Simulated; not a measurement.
The calculation used DFT PBE, scalar-relativistic, plane waves, PAW. All cells share a 420 eV cutoff and Γ-centred k meshes spaced about 0.3 Å⁻¹ or finer (0.25 for metals, 2π included). No spin polarisation in the final relaxations.

Temperature and zero-point effects are left out. All come from trial cells, and lower structures may exist.

Task: Order these relaxed structures of Si₃Bi₂Te₃ by energy, lowest first, with the energy over the lowest of them.
A.

```
CELL_PARAMETERS angstrom
4.09963 0.00000 0.00000
-2.04981 3.55038 0.00000
0.00000 0.00000 32.00808
ATOMIC_POSITIONS crystal
Si 0.33333 0.66667 0.01105
Si 0.33333 0.66667 0.08530
Si 0.00000 0.00000 0.10666
Si 0.66667 0.33333 0.98895
Si 0.66667 0.33333 0.91470
Si 0.00000 0.00000 0.89334
Bi 0.00000 0.00000 0.39458
Bi 0.33333 0.66667 0.25460
Bi 0.66667 0.33333 0.74540
Bi 0.00000 0.00000 0.60542
Te 0.33333 0.66667 0.45473
Te 0.66667 0.33333 0.32101
Te 0.00000 0.00000 0.18938
Te 0.00000 0.00000 0.81062
Te 0.66667 0.33333 0.54527
Te 0.33333 0.66667 0.67899
```

B.

```
CELL_PARAMETERS angstrom
2.09409 1.20903 14.93354
-2.09409 1.20903 14.93354
0.00000 -2.41805 14.93354
ATOMIC_POSITIONS crystal
Si 0.87345 0.87345 0.87345
Si 0.38900 0.38900 0.38900
Si 0.13067 0.13067 0.13067
Bi 0.01224 0.01224 0.01224
Bi 0.63728 0.63728 0.63728
Te 0.23740 0.23740 0.23740
Te 0.75313 0.75313 0.75313
Te 0.49483 0.49483 0.49483
```

Result: A (0 meV/atom), B (155 meV/atom). Forms: A P-3m1; B R3m. A holds Si–Si nets (shortest 2.38 Å); in B the shortest Si–Si distance is 4.14 Å.

Weakly bound directions are ill-defined at this level, which has no dispersion term (P-3m1), and this can change margins and order among such cells. Spin–orbit coupling, which can matter for Bi and Te, is left out. Cells relaxed within their symmetry can be saddle points. Some types were kept out of the candidates beforehand, so the set may lack a known form.

Cost: 4 of the runs behind this (PBE cell relaxation; inputs of 8 to 16 atoms) took 4.6 to 34 min of wall time each, on one thread of Intel Xeon at 2.5 GHz (Skylake/Cascade Lake). Launch command: `dft run input.yaml --threads 1 --pin off --max-ram 2560MiB --backend cpu --events-out ev --progress --plain --runs-dir out`. The hosts were shared, and the program was a development build.
